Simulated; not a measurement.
**Guessed and relaxed cells of CrB₃P₄**

A trial structure of CrB₃P₄ was built thus: species swapped into a database cell of Cu3AsS4 (P-43m, No. 215), with B on the Cu sites, Cr on the As sites and P on the S sites. The dimensions are guesses.

start.xyz

```xyz
8
Lattice="4.7440 0.0000 0.0000 0.0000 4.7440 0.0000 0.0000 0.0000 4.7440" Properties=species:S:1:pos:R:3 pbc="T T T"
Cr    0.0000    0.0000    0.0000
B     0.0000    2.3720    2.3720
B     2.3720    2.3720    0.0000
B     2.3720    0.0000    2.3720
P     1.1987    3.5453    3.5453
P     3.5453    3.5453    1.1987
P     3.5453    1.1987    3.5453
P     1.1987    1.1987    1.1987
```

Computed with DFT PBE, scalar-relativistic, plane waves, PAW. Cutoff 420 eV, Gaussian smearing, Γ-centred meshes. Cell and atoms relax first on a coarse mesh, the cell is then made exact in the group found at 0.06 to 0.08 Å, and last on a converged mesh; the steps can't lower the symmetry of their start. Collinear spin, starting moments Cr 3.0 μB.

end.xyz

```xyz
8
Lattice="4.7709 0.0000 0.0000 0.0000 4.7709 0.0000 0.0000 0.0000 4.7709" Properties=species:S:1:pos:R:3 pbc="T T T"
Cr    0.0000    0.0000    0.0000
B     0.0000    2.3854    2.3854
B     2.3854    2.3854    0.0000
B     2.3854    0.0000    2.3854
P     1.2763    3.4946    3.4946
P     3.4946    3.4946    1.2763
P     3.4946    1.2763    3.4946
P     1.2763    1.2763    1.2763
```

The symmetry stays P-43m (No. 215). The volume per atom grows by 1.7 %, from 13.3 to 13.6 Å³. The shortest distance goes from 2.05 Å (B–P) to 2.02 Å (B–P).

| Item | Value |
| --- | --- |
| Volume per atom | 13.57 Å³ |
| Density | 3.19 g/cm³ |
| Formation energy | −0.03 eV/atom |
| Gap on the 6×6×6 mesh of the 8-atom cell | 0 eV (a metal) |
| Net moment per atom | 0.33 μB |
| Moment by site | Cr 2.1 μB |

Energies over the elements count from the elements' standard structures at the same level, with no fitted energy shifts. The references include black phosphorus. The formation energy is too near zero to say whether this cell lies below the elements.

The last run used collinear spin and Gaussian smearing of 0.10 eV. For metals, differences of a few meV/atom aren't resolved. The reference form of P is held partly by dispersion forces, which this level lacks. The magnetic state reached may not be the lowest. A later test with randomly moved atoms came back to the same energy, though modes that don't fit the test's cell weren't probed. Site moments count only spheres around the atoms; the net moment includes the space between them.

Of two of the runs behind this (PBE cell relaxation; inputs of 8 atoms), the shorter took 20 s of wall time and the longer 33 s, on one thread of Intel Xeon Platinum 8488C (Sapphire Rapids). Launch command: `dft run input.yaml --threads 1 --pin off --max-ram 2560MiB --backend cpu --events-out ev --progress --plain --runs-dir out`. The hosts were shared, so the times are rough. The program was a development build.
